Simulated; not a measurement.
Relaxed sheet of TaTeS (a trial structure of the 1H type), cell area A = 10.524 Å²:

```xyz
3
Lattice="3.4859 0.0000 0.0000 -1.7430 3.0189 0.0000 0.0000 0.0000 32.0000" Properties=species:S:1:pos:R:3 pbc="T T F"
Ta    0.0000    0.0000   16.1761
S     0.0000    2.0126   17.6004
Te    0.0000    2.0126   14.2235
```

Theory: DFT PBE+D3(BJ), scalar-relativistic, plane waves, PAW. Cutoff 420 eV; k points 15×15×1 on the computed 3-atom cell (Γ-centred); Gaussian smearing, width 0.10 eV; no spin polarisation. No periodic images along c.

Under biaxial strain, atoms relaxed, stress positive in compression; ΔE is the free energy at this smearing, of which the stress is the derivative:

```csv
strain (%),σxx (N/m),σyy (N/m),ΔE (meV/cell),thickness (Å)
-2,2.690,2.690,34.10,3.430
+2,-2.363,-2.363,32.36,3.328
```

Q: Which in-plane elastic constants follow from the stresses?

A: With εxx = εyy = ε the tension along x is (C11 + C12)ε. The central difference gives C11 + C12 = (2.690 − (-2.363))/0.04 = 126.3 N/m and C22 + C12 = 126.3 N/m. The layer modulus for a change of area, (C11 + C22 + 2C12)/4, is 63.2 N/m.

Q: Do the energies agree?

A: The second difference [ΔE(−ε) + ΔE(+ε)]/(A·ε²) = (34.10 + 32.36) meV/(10.524 Å² × 0.0004) × 16.02 N/m per eV/Å² = 252.9 N/m should equal C11 + C22 + 2C12 = 252.7 N/m; they differ by 0.1 %, so the two routes agree. The stress in compression and in tension differ in size because of the third-order constants.

Q: The unstrained thickness between the outer atoms is 3.377 Å. How does it respond?

A: d ln t/dε = (3.328 − 3.430)/(3.377 × 0.04) = -0.76: the sheet thins as it is stretched, as its bonds turn towards the plane.

Spin polarisation was left out, and a magnetic state may lie lower.

Wall times with 3 atoms in the input, where recorded: PBE+D3(BJ) cell relaxation, 2.3 min; PBE+D3(BJ) relaxation (5 runs), 3 to 4.2 min each. They ran on one thread (processor not recorded). This isn't a like-for-like benchmark. The program was a development build.
